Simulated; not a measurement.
Input

```yaml
crystal:
  lattice:
    - [3.7542362609, 0.0, 0.0]
    - [-1.8771181304, 3.2512639737, 0.0]
    - [0.0, 0.0, 6.130667814]
  atoms:
    - { symbol: La, position: [0.3333333333, 0.6666666667, 0.25] }
    - { symbol: La, position: [0.6666666667, 0.3333333333, 0.75] }
hamiltonian:
  xc: r2scan
  pseudopotentials:
    kind: paw
    paw:
      La: "pseudopotentials/La.paw"
basis:
  ecutwfc: 500
  fft_grid_basis: typed
kpoints:
  mp_grid: { grid: [10, 10, 5], shift: [0, 0, 0] }
magnetization:
  spin_polarized: false
scf:
  occupations: { method: fermi_dirac, width: 0.1 }
relax:
  max_steps: 60
  f_tol: 0.01
  cell: {}
output:
  write_density: true
  write_potential: true
  elf: true
  volumetric_format: npy
```

Terminal output

```
Engine: dft, x86_64-unknown-linux-gnu
Pseudopotentials: kind: paw
Pseudopotential: La, paw, valence charge 11, recommended cutoff 500 eV (meta_gga) 
Functional definition: r2SCAN
  parameter k0 = 0.174
  parameter k1 = 0.065
  parameter a1 = 4.9479
  exchange = r2scan_x(k0 = k0, k1 = k1, a1 = a1)
  correlation = r2scan_c
Crystal: 2 atoms, lattice volume = 74.831 Å³
Basis set: ecut = 500 eV, 1919 PW (Γ), exchange–correlation on 120×120×180 points (64 copies of the dense FFT grid, shifted against one another)
Bands: 15, of which v1, the nominal top of the filled ones, is band 11 counted from 1 (10 counted from 0)
Symmetry: 24 space group operations
Space group: P63/mmc (ITA 194), of the structure as read, at distance tolerance 4.2e-5 Å
k-points: 42 of 500
Non-local potential: La, projectors of the file, l = 0: 3, l = 1: 2, l = 2: 2, l = 3: 3
PAW form: soft (Blöchl's): semilocal exchange-correlation on the pseudo side does not see the compensation charge
PAW frozen core: La, regenerated for the run's functional (the file was generated under x = pbe(κ = 0.804, μ = 0.2195149727645171), c = pbe(β = 0.06672455060314922))
PAW one-centre angular grid: La, 974 points (default); XC on 160 Gauss nodes
Initial density: superposition of atomic densities (neutral atoms: chi_scale 0, normalization atom), corrected by the library's trained network
Initial wavefunctions: pseudopotential atomic-orbital guess
Functional: x = r2scan, c = r2scan; τ floored in thin density (d = 2e-4 eV/Å³)
SCF iter   1: F=—  HF=-12529.229907 eV  |F-HF|=—  |Δ(HF+E_count)|=         —  Δρ=8.26e-3  dr2=5.36e-2  dr2_τ=4.93e-3  ethr=1.77e-3  ⟨swp⟩=6.7  Hψ=3666  notcnv=0
SCF iter   2: F=—  HF=-12529.348464 eV  |F-HF|=—  |Δ(HF+E_count)|=   1.19e-1  Δρ=4.25e-3  dr2=1.34e-2  dr2_τ=6.82e-4  ethr=2.44e-4  ⟨swp⟩=3.0  Hψ=1672  notcnv=0
SCF iter   3: F=—  HF=-12529.346524 eV  |F-HF|=—  |Δ(HF+E_count)|=   1.94e-3  Δρ=7.16e-4  dr2=4.25e-4  dr2_τ=2.23e-5  ethr=6.11e-5  ⟨swp⟩=3.2  Hψ=1267  notcnv=0
SCF iter   4: F=—  HF=-12529.347103 eV  |F-HF|=—  |Δ(HF+E_count)|=   5.80e-4  Δρ=3.03e-4  dr2=7.39e-5  dr2_τ=9.31e-7  ethr=1.93e-6  ⟨swp⟩=2.0  Hψ=1116  notcnv=0
SCF iter   5: F=—  HF=-12529.347155 eV  |F-HF|=—  |Δ(HF+E_count)|=   5.12e-5  Δρ=1.17e-4  dr2=1.13e-5  dr2_τ=1.16e-7  ethr=3.36e-7  ⟨swp⟩=3.0  Hψ=1144  notcnv=0
SCF iter   6: F=—  HF=-12529.347167 eV  |F-HF|=—  |Δ(HF+E_count)|=   1.23e-5  Δρ=3.18e-5  dr2=8.01e-7  dr2_τ=1.18e-8  ethr=5.12e-8  ⟨swp⟩=3.0  Hψ=1194  notcnv=0
SCF iter   7: F=-12529.347168 eV  HF=-12529.347168 eV  |F-HF|=5.66e-10  |Δ(HF+E_count)|=   9.46e-7  Δρ=4.78e-6  dr2=2.47e-8  dr2_τ=2.68e-10  ethr=4.55e-10  ⟨swp⟩=9.7  Hψ=4547  notcnv=0
...
SCF iter   4: F=—  HF=-12529.353708 eV  |F-HF|=—  |Δ(HF+E_count)|=   5.61e-9  Δρ=9.75e-7  dr2=1.06e-9  dr2_τ=4.05e-11  ethr=2.76e-11  ⟨swp⟩=2.4  Hψ=1109  notcnv=0
SCF iter   5: F=—  HF=-12529.353708 eV  |F-HF|=—  |Δ(HF+E_count)|=  6.68e-10  Δρ=1.68e-7  dr2=2.37e-11  dr2_τ=7.27e-13  ethr=4.83e-12  ⟨swp⟩=2.2  Hψ=1047  notcnv=0
SCF iter   6: F=-12529.353708 eV  HF=-12529.353708 eV  |F-HF|=1.82e-12  |Δ(HF+E_count)|=  2.73e-11  Δρ=4.80e-8  dr2=2.47e-12  dr2_τ=5.55e-14  ethr=1.00e-12  ⟨swp⟩=7.4  Hψ=3258  notcnv=0
SCF 4 converged in 6 iterations: F = -12529.353708 eV  dr2 = 2.47e-12
relax step   4: F+E_penalty+E_count = -12529.35370835 eV  Δ(F+E_penalty+E_count) = -3.151e-4 eV  max|allowed force component| = 7.170e-17 eV/Å  Δτ_max = 0.0000 Å  P = -0.021 GPa  Ω = 76.534 Å³  stress off target by 3.96e-2 GPa  SCF on the basis re-selected at this cell (its energy is not comparable with the rows above)  (6 SCF iters)
basis re-selected at this cell: Δ(F+E_penalty+E_count) = -3.151e-4 eV, ΔP = -0.000 GPa vs the last step (what re-selecting the basis moved, of the pressure what is left beyond the Pulay correction that the steps carried, after the strain that the cell walked since its last selection, with what the two solves' SCF thresholds leave and, on support functions, any second-order correction that the steps lacked; it is no measure of the basis error at this ecutwfc). This SCF's stress stands 3.96e-2 GPa from its target on what of the cell is left free (relax.cell.stress_tol is 5.00e-2 GPa) and its largest allowed force component is 7.17e-17 eV/Å (relax.f_tol is 1.00e-2 eV/Å): within both
SCF converged after 6 iterations
Free energy (F): -12529.353708 eV
Harris-Foulkes:  -12529.353708 eV  (|F-HF|=1.82e-12)
Internal energy: -12529.233469 eV  (E = F + TS)
E sigma→0 (E₀):  -12529.293589 eV
Entropy (-TS):   -0.120240 eV (-60.120 meV/atom)
Fermi energy:    10.747682 eV
--- Per-component energies (eV) ---
  E_band       = -111.148841
  E_kinetic    = 384.398642
  E_local      = -684.615399  (includes V_loc(G=0)·N_el)
  E_nonlocal   = 185.910507
  E_hartree    = 214.987929
  E_xc         = -263.213391
  E_vxc        = -319.697873  (∫ρ·V_xc dr)
  E_paw        = -10873.767074  (= ΣΔE_a)
  E_vpaw       = -123.737827  (= ΣTr[D̂ρ^β])
  E_aug_tail   = 0.000000  (compensation charges beyond the density's cutoff)
  E_vtau       = 16.617262  (kinetic-family band-sum trace: ∫τ·v_τ [+ j·A + Jᵃ·Aᵃ] dr)
  E_ewald      = -1493.071708
  E_core_change = 0.137025  (= ΣΔE_core)
  E_smearing   = -0.120240  (= −TS)
  E_closure    = -0.000000  (closes the sum)
  Σ components = -12529.353708   (vs F -12529.353708, Δ=0.00e0)
--- Forces (eV/Å), atoms counted from 1 ---
  atom   1  La     0.00000000     0.00000000     0.00000000
  atom   2  La    -0.00000000    -0.00000000     0.00000000
  max |Σ_I F_I| component: 1.39e-17 eV/Å
--- Stress (GPa, compression-positive) ---
       -0.010997      -0.000000       0.000000
       -0.000000      -0.010997      -0.000000
        0.000000      -0.000000      -0.039589
  P = ⅓ Tr σ = -0.0205 GPa (-0.205 kbar)
--- Band table (eV; the first three rows and the last of 42) ---
  k-point 0: bands = ["-23.3080", "-23.0919", "-7.2576", "-6.1081", "-6.1081", "-5.9139", "-5.9139", "-5.8441", "7.4234", "8.9341", "12.0987", "12.1395", "12.1395", "12.5072", "12.6000"]
  k-point 1: bands = ["-23.2880", "-23.1132", "-7.1365", "-6.0899", "-6.0899", "-5.9964", "-5.9328", "-5.9328", "7.7358", "9.0093", "11.9593", "12.1024", "12.1024", "12.2089", "12.3347"]
  k-point 2: bands = ["-23.2349", "-23.1682", "-6.8078", "-6.3744", "-6.0419", "-6.0419", "-5.9819", "-5.9819", "8.4822", "9.0274", "11.4894", "11.5396", "12.1140", "12.1140", "12.2681"]
  k-point 41: bands = ["-23.0807", "-23.0722", "-6.9906", "-6.9758", "-6.6868", "-6.5566", "-6.1280", "-6.0848", "9.9168", "10.0852", "10.5676", "10.6656", "11.5286", "11.7052", "12.4523"]
--- Relaxed structure (3 steps of the walk, 3 accepted, 1 SCFs on fresh bases) ---
  F+E_penalty+E_count = -12529.35370835 eV   max|allowed force component| = 7.170e-17 eV/Å   (the final SCF, on the basis selected at the relaxed cell)
  cell:  # Å, volume = 76.5335 Å³
    - [3.824773596664169, -2.940979744289946e-11, 0.0]
    - [-1.912386798306615, 3.3123510984498514, 0.0]
    - [0.0, 0.0, 6.041011121297029]
  atoms:
    - { symbol: La, position: [0.33333333333333337, 0.6666666666666667, 0.25] }
    - { symbol: La, position: [0.6666666666666666, 0.3333333333333333, 0.7500000000000001] }
```

Command:

```sh
dft run input.yaml --threads 1 --pin off --max-ram 3584MiB --backend cpu --events-out ev --progress --plain --runs-dir out
```

On 1 thread of Intel(R) Xeon(R) Platinum 8259CL CPU @ 2.50GHz (Skylake/Cascade Lake) (shared host) this took about 46 s of wall time and 46 s of CPU time.
